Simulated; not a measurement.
## Property card for AlIn₅As₆

All numbers below come from DFT PBE, scalar-relativistic, plane waves, PAW.

Cutoff 420 eV; k points 12×12×2 on the computed 12-atom cell (Γ-centred); Gaussian smearing, width 0.10 eV; no spin polarisation.

The structure is relaxed at this level of theory with its symmetry kept, and needn't be the ground state of this composition.

```cif
data_structure
_symmetry_space_group_name_H-M 'P3m1'
_symmetry_Int_Tables_number 156
_cell_length_a 4.3088
_cell_length_b 4.3088
_cell_length_c 21.2787
_cell_angle_alpha 90.000
_cell_angle_beta 90.000
_cell_angle_gamma 120.000
_cell_volume 342.13
loop_
_atom_site_label
_atom_site_type_symbol
_atom_site_symmetry_multiplicity
_atom_site_Wyckoff_symbol
_atom_site_fract_x
_atom_site_fract_y
_atom_site_fract_z
_atom_site_occupancy
Al1 Al 1 a 0.00000 0.00000 0.16679 1
In1 In 1 a 0.00000 0.00000 0.49728 1
In2 In 1 a 0.00000 0.00000 0.83663 1
In3 In 1 c 0.66667 0.33333 0.00647 1
In4 In 1 c 0.66667 0.33333 0.32777 1
In5 In 1 c 0.66667 0.33333 0.66696 1
As1 As 1 a 0.00000 0.00000 0.28384 1
As2 As 1 a 0.00000 0.00000 0.62321 1
As3 As 1 a 0.00000 0.00000 0.96252 1
As4 As 1 c 0.66667 0.33333 0.13302 1
As5 As 1 c 0.66667 0.33333 0.45360 1
As6 As 1 c 0.66667 0.33333 0.79289 1
```

```json
{
 "Space group": "P3m1 (No. 156)",
 "Volume per atom": "28.51 Å³",
 "Formation energy from the elements' standard states (uncorrected)": "-0.260 eV/atom",
 "Kohn–Sham band gap": "zero, with almost no states at the Fermi level",
 "Density of states at the Fermi level": "0.0 states/eV per cell",
 "Orbital (Löwdin) character within 0.5 eV of the Fermi level": "As 4p 84 %, In 5p 12 %"
}
```

The cell was found from a structure generator's guess, not taken from experiment. Löwdin shares on free-atom orbitals overweight diffuse shells.

Wall-clock times with 12 atoms in the input, where recorded: PBE cell relaxation, 99 s; PBE single point, 4.1 min. They ran on 4 threads of Arm Neoverse V1. Launch command: `dft run input.yaml --threads 4 --pin off --max-ram 8192MiB --backend cpu --events-out ev --progress --plain --runs-dir out`. This isn't a like-for-like benchmark. The hosts were shared with other jobs. The program was a development build.
